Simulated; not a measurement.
Level of theory: DFT PBE, scalar-relativistic, plane waves, PAW. Cutoff 420 eV, Γ-centred 12×12×4 mesh (6-atom cell), Gaussian smearing of 0.02 eV, no spin polarisation.

Energies over the elements count from the elements' standard structures at the same level, with no fitted energy shifts.

Task: Give a relaxed trial structure of a hexagonal semiconductor with formula ZnSe, with a gap near 0.5 eV, a formation energy near −0.54 eV/atom and about 21 Å³ per atom, in a cell of 6 atoms.

Result: ZnSe, space group P6_422 (No. 181). Around Zn lie 4 Se at 2.52 Å; Se is surrounded by 4 Zn at 2.52 Å.

Space group P6_422 (No. 181). a = 4.016 Å, b = 4.016 Å, c = 9.139 Å, α = 90.00°, β = 90.00°, γ = 120.00°
```csv
atom,site,symmetry,x,y,z
Zn,3c,222,0.0000,0.5000,0.3333
Se,3d,222,0.5000,0.5000,0.1667
```

- Volume per atom: 21.28 Å³
- Density: 5.63 g/cm³
- Formation energy: −0.545 eV/atom
- Gap on the 12×12×4 mesh of the 6-atom cell: 0.50 eV

The cell was found from a structure generator's guess, not taken from experiment. The answer needn't be unique; the calculation gave this one.

Kohn–Sham gaps at this level usually fall short of measured ones. The reference form of Se is held partly by dispersion forces, which this level lacks. Symmetry constrained the relaxation, so the result can be a saddle point.

Wall-clock times with 6 atoms in the input, where recorded: PBE single point, 16 s; PBE cell relaxation (2 runs), 97 s to 3.1 min each. They ran on one thread of Intel Xeon at 2.5 GHz (Skylake/Cascade Lake). The times give a sense of scale, and aren't a controlled comparison. The hosts were shared with other jobs. The program was a development build.
